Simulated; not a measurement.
**PdAu2: from the start to rest**

The start is PdAu2, a structure type of another compound, with these elements put in. Where does it settle when we relax the atoms in a fixed cell, and what is it like there?

All numbers below are computed with an electronic-structure code (DFT, PBE, no spin polarisation, plane waves, PAW).

## (1) The cell

It takes space group I4/mcm (No. 140, tetragonal). The conventional cell has a = 6.355 Å, b = 6.355 Å, c = 5.164 Å, α = 90.00°, β = 90.00°, γ = 90.00°. Au (site symmetry m2m) has 4 Pd at 2.71 Å and 3 Au at 2.94 to 3.01 Å as nearest neighbours. Around Pd (site symmetry 422) lie 2 Pd at 2.58 Å and 8 Au at 2.71 Å.

Coordinates:

```
Au Pd
1.0
     0.00000    0.00000    5.16367
     3.17754   -3.17754    2.58183
     3.17754    3.17754   -2.58183
Au Pd
4 2
Cartesian
  4.2166 1.0391 2.5818
  2.1385 1.0391 0.0000
  2.1385 -1.0391 2.5818
  4.2166 -1.0391 5.1637
  0.0000 0.0000 1.2909
  0.0000 0.0000 3.8728
```

It starts from an earlier solution of the starting cell (checkpoint.read).

## (2) The walk to rest

Input file input.yaml:

```yaml
crystal:
  lattice:
    - [0.0, 0.0, 5.163668]
    - [3.177541, -3.177541, 2.581834]
    - [3.177541, 3.177541, -2.581834]
  atoms:
    - { symbol: Au, position: [0.6635, 0.5, 0.827] }
    - { symbol: Au, position: [0.1635, 0.173, 0.5] }
    - { symbol: Au, position: [0.3365, 0.5, 0.173] }
    - { symbol: Au, position: [0.8365, 0.827, 0.5] }
    - { symbol: Pd, position: [0.25, 0.0, 0.0] }
    - { symbol: Pd, position: [0.75, 0.0, 0.0] }
  symmetry: { tolerance: 0.0003 }
kpoints:
  mp_grid: { grid: [6, 6, 6], shift: [0, 0, 0] }
magnetization:
  spin_polarized: false
scf:
  occupations: { method: cold, width: 0.0807 }
  lower_state_search: "off"
hamiltonian:
  pseudopotentials: { kind: paw }
  xc: pbe
basis:
  ecutwfc: 420
  fft_grid_basis: typed
relax:
  max_steps: 40
output:
  forces: true
  stress: true
  eigenvalues: true
  bader: true
  populations: true
  elf: true
  write_potential: true
  volumetric_format: npy
  dos:
    e_range: [-12, 8]
    de: 0.05
    projected: { site_lists: { Au: [Au], Pd: [Pd] } }
  write_density: true
checkpoint:
  read: saved_state
```

Command:

```sh
dft run input.yaml --threads 2 --pin off --max-ram 3584MiB --backend cpu --events-out ev --progress --plain --runs-dir out
```

Output, cut to the lines that bear on the results:

```text
Warning: output.stress: scf.convergence.dr2_threshold = 1e-7 eV (the SCF's general default) is looser than the 6e-10 eV advised for a printed stress (1e-10 eV for each atom of the cell: 6). What an SCF threshold leaves in a stress goes as its square root, and in the free energy as the [...]
Warning: checkpoint.read: basis.xc_grid differs: saved 1, current 2 (points along each axis for each point of the dense box; where the key is left out runs that use forces, runs that use the stress, dielectric runs by a finite field, finite-displacement phonons, runs of [...]
Warning: RAYON_NUM_THREADS=2 ignored (pool sized by the plan → 2); use --threads N
[...]
Pseudopotentials: kind: paw
Pseudopotential: Au, paw, valence charge 19, recommended cutoff 420 eV (normal), Au.paw
Pseudopotential: Pd, paw, valence charge 18, recommended cutoff 420 eV (normal), Pd.paw
Functional definition: PBE
[...]
Crystal: 6 atoms, lattice volume = 104.273 Å³
Basis set: ecut = 420 eV, 2057 PW (Γ), exchange–correlation on 72×72×72 points (8 copies of the dense FFT grid, shifted against one another)
Bands: 68, of which v1, the nominal top of the filled ones, is band 56 counted from 1 (55 counted from 0)
Symmetry: 16 space group operations
Space group: I4/mcm (ITA 140), of the structure as read, at distance tolerance 1.4e-3 Å
k-points: 30 of 216
[...]
SCF iter   1: F=—  HF=-66542.051199 eV  |F-HF|=—  |Δ(HF+E_count)|=         —  Δρ=3.17e-3  dr2=3.25e-3  ethr=2.93e-6  ⟨swp⟩=2.6  Hψ=10456  notcnv=0
[...]
relax step   1: F+E_penalty+E_count = -66542.05099653 eV  Δ(F+E_penalty+E_count) = +0.000e0 eV  max|allowed force component| = 3.792e-1 eV/Å  Δτ_max = 0.0000 Å  (5 SCF iters, accepted)
[...]
relax step   2: F+E_penalty+E_count = -66542.05997644 eV  Δ(F+E_penalty+E_count) = -8.980e-3 eV  max|allowed force component| = 6.209e-1 eV/Å  Δτ_max = 0.1656 Å  (6 SCF iters, dr2 threshold 8.99e-6 eV, accepted)
[...]
SCF iter   5: F=-66542.170190 eV  HF=-66542.170197 eV  |F-HF|=6.98e-6  |Δ(HF+E_count)|=   1.72e-5  S|Δr|=    0.00e0  Δρ=5.97e-5  dr2=9.46e-6  ethr=2.15e-8  ⟨swp⟩=15.3  Hψ=18081  notcnv=0
```

## (3) The output, continued: semilocal partner

The log, continued, cut to the lines that bear on the results:

```text
[...]
relax step   3: F+E_penalty+E_count = -66542.17019020 eV  Δ(F+E_penalty+E_count) = -1.102e-1 eV  max|allowed force component| = 7.638e-3 eV/Å  Δτ_max = 0.0691 Å  (5 SCF iters, dr2 threshold 2.41e-5 eV, accepted)
[...]
relax step   4: F+E_penalty+E_count = -66542.17019552 eV  Δ(F+E_penalty+E_count) = -5.323e-6 eV  max|allowed force component| = 7.309e-3 eV/Å  Δτ_max = 0.0000 Å  (3 SCF iters, accepted)
SCF converged after 3 iterations
Stability not checked: this state was not tested for a lower state beside it, because cold or Methfessel-Paxton smearing, or corrected tetrahedra, fill the levels in a way that the test cannot read (fill_not_monotonic; see scf.lower_state_search)
Free energy (F): -66542.170196 eV
[...]
E sigma→0 (E₀):  -66542.170434 eV
Entropy (-TS):   0.000716 eV (0.119 meV/atom)
Fermi energy:    18.598648 eV
[...]
--- Forces (eV/Å), atoms counted from 1 ---
[...]
    - { symbol: Au, position: [0.1527711382745242, 0.19445772345095158, 0.5] }
    - { symbol: Au, position: [0.3472288617254758, 0.5, 0.19445772345095158] }
    - { symbol: Au, position: [0.8472288617254755, 0.8055422765490483, 0.49999999999999994] }
    - { symbol: Pd, position: [0.25, -3.639551204273591e-19, 2.1666711874356403e-34] }
    - { symbol: Pd, position: [0.7499999999999999, -3.639551204273591e-19, -2.407412430484045e-35] }
--- Löwdin populations: 6 sites ---
  site symbol       q [e]
     0     Au     18.9833
     1     Au     18.9833
     2     Au     18.9833
     3     Au     18.9833
     4     Pd     17.4230
     5     Pd     17.4230
  spilling = 0.010899 (of n_electrons = 112.000000)
--- Bader charges: 6 sites ---
  site symbol  charge [e]  shift [e]
     0     Au     -0.0111     0.0002
     1     Au     -0.0111     0.0002
     2     Au     -0.0111     0.0002
     3     Au     -0.0111     0.0002
     4     Pd      0.0223     0.0005
     5     Pd      0.0221     0.0005
  estimated error of the sums over rays = 3.1e-4 e
```

It took 34 s on 2 threads of Arm Neoverse V2, shared host; peak memory 0.51 GiB.

The steps of the relaxation:

| step | energy from step 1 (eV/cell) | largest force component (eV/Å) |
| --- | --- | --- |
| 1 | 0.0000 | 0.3792 |
| 2 | -0.0090 | 0.6209 |
| 3 | -0.1192 | 0.0076 |
| 4 | -0.1192 | 0.0073 |

Step 1 is the start. Step 4 solves the same geometry again.

The largest move, 0.10 Å, is shared by several atoms, Au4 among them.

## (4) States by energy

Counts of states in windows (eV from the Fermi level; tetrahedra), total and projected:

| from | to | total | Au s | Au d | Pd d |
| --- | --- | --- | --- | --- | --- |
| -8.0 | -7.0 | 0.52 | 0.48 | 0.01 | 0.00 |
| -7.0 | -6.0 | 1.52 | 1.04 | 0.31 | 0.12 |
| -6.0 | -5.0 | 9.01 | 1.26 | 5.54 | 2.03 |
| -5.0 | -4.0 | 14.80 | 0.44 | 11.32 | 2.81 |
| -4.0 | -3.0 | 12.82 | 0.48 | 9.47 | 2.57 |
| -3.0 | -2.0 | 8.68 | 0.25 | 6.06 | 2.19 |
| -2.0 | -1.0 | 10.79 | 0.29 | 4.83 | 5.50 |
| -1.0 | 0.0 | 5.79 | 0.45 | 1.48 | 3.56 |
| 0.0 | 1.0 | 2.25 | 0.72 | 0.38 | 0.59 |
| 1.0 | 2.0 | 1.79 | 0.59 | 0.20 | 0.19 |
| 2.0 | 3.0 | 1.79 | 0.63 | 0.11 | 0.14 |
| 3.0 | 4.0 | 1.82 | 0.45 | 0.07 | 0.09 |
| 4.0 | 5.0 | 1.74 | 0.21 | 0.04 | 0.04 |

## (5) Atomic charges

Gathered by element (positive charge: electrons given up): Löwdin charges also hold the electrons that the projection spills.

| element | atoms | Bader charge (e) | Bader volume (Å³) | Löwdin charge (e) |
| --- | --- | --- | --- | --- |
| Au | 4 | -0.01 | 18.9 | +0.02 |
| Pd | 2 | +0.02 | 14.3 | +0.58 |

The Löwdin projection spills 1.1 % of the electrons and depends on the orbitals chosen; where it disagrees with Bader's partition, neither is an observable.

## (6) Real-space fields

Maps in the plane spanned by a and c at height 0.500 along b (axes of the input's cell), one cell: a runs left to right (16 points from zero), c bottom to top (16 points), 120° apart. Inside the augmentation spheres the fields are the smooth ones.

Valence density. Ten steps from '0' (0.10 e/Å³) to '9' (13.80 e/Å³), finer at the low end (step k begins (100^(k/10) - 1)/99 of the way up):
```
0112211013677631
0000000137898731
0000000268998620
0000001379997310
0000001478874100
1110001356531000
2210001233210001
2210001222100012
2100012332100012
1000135653100011
0001478874100000
0013799973100000
0026899862000000
0137898731000000
0136776310112211
1134543111345431
```

ELF. Ten even steps from '0' (0.11) to '9' (0.74):
```
0112211013677631
0000000136787631
0000001257997521
0000001368986310
0000002467764200
1110001355531000
1110001222210001
1110001111100011
1100012222100011
1000135553100011
0002467764200000
0013689863100000
0125799752100000
0136787631000000
0136776310112211
0134543101345431
```

Atoms within 0.2 Å of the plane, in fractions of a and c: Au at (0.65, 0.81), Au at (0.35, 0.19).

At the density minimum on some short contacts:

| contact | length (Å) | minimum at (fraction) | density (e/Å³) | ELF |
| --- | --- | --- | --- | --- |
| Au1–Au3 | 2.746 | 0.50 | 0.364 | 0.23 |

## (7) What came out

```
                                                 quantity                 value
                                                    moves                     2
                                            energy gained         19.9 meV/atom
                                             largest move           0.10 Å (Au)
                     space group (0.01 Å), before / after       I4/mcm / I4/mcm
                          pressure left in the fixed cell               6.0 GPa
                                                character                 metal
density of states, mean within 0.25 eV of the Fermi level     3 per eV per cell
                                            Bader charges  Au -0.01, Pd +0.02 e
```

**Reading.** In the fixed cell the largest move of an atom is 0.10 Å; the energy fell by 19.9 meV per atom. The fixed cell still holds a mean pressure of 6.0 GPa, so it would expand if let free. With 16 symmetry operations imposed, the end may be a saddle point towards distortions that break them. Bands cross the Fermi level: a metal; within 0.25 eV of the Fermi level the density of states averages 3 per eV per cell, mostly Pd d (41 %), Au s (24 %) and Au d (19 %). Bader's partition shows almost no charge transfer.

Limits of this run: the SCF threshold is loose for a stress.
